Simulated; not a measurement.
# HfS2: rattling a relaxed structure

The structure comes from a generated guess, relaxed at this level; another structure or a mixture of phases may lie lower.

Method: DFT PBE, scalar-relativistic, plane waves, PAW. Cutoff 420 eV; k points 12×12×1 on the computed 3-atom cell (Γ-centred); Gaussian smearing, width 0.02 eV; no spin polarisation.

The cell below (3 atoms, layer group p-3m1 (No. 72)) is relaxed within its symmetry. Only a and b repeat, and vacuum parts the sheet from its images along c.

```xyz
3
Lattice="3.6518 0.0000 0.0000 -1.8259 3.1625 0.0000 0.0000 0.0000 29.8738" Properties=species:S:1:pos:R:3 pbc="T T F"
Hf    0.0000    0.0000    9.0000
S     1.8259    1.0542    7.5534
S     0.0000    2.1083   10.4466
```

For the test a repeat of it with 6 atoms (edges 7.30, 3.65 Å) was strained at random (σ = 1.5 % a component), the atoms were moved at random (σ = 0.05 Å), and all was relaxed again on a coarse 4×4×1 mesh (in the run’s order of axes) with 0.10 eV smearing, with no symmetry imposed.

Spin–orbit coupling, which can matter for Hf, is left out.

Q: Is the structure stable against such a distortion?

A: It returns, within 1 meV/atom of the unmoved cell on that mesh and with the same symmetry when read at 0.1 Å (C2/m at 0.01 Å, so small strains and shifts remain). So it is stable against the distortions that fit this cell and that this random move excites. Modes that don't fit the cell aren't tested.

Wall time of the runs, where recorded: PBE single point (6 atoms), 22 s; PBE cell relaxation (2 runs, 3 to 6 atoms), 49 s to 2.3 min each. They ran on one thread of Intel Xeon Platinum 8488C (Sapphire Rapids). Launch command: `dft run input.yaml --threads 1 --pin off --max-ram 2048MiB --backend cpu --events-out ev --progress --plain --runs-dir out`. Each time covers all that its run computed. The hosts were shared with other jobs. The program was a development build.
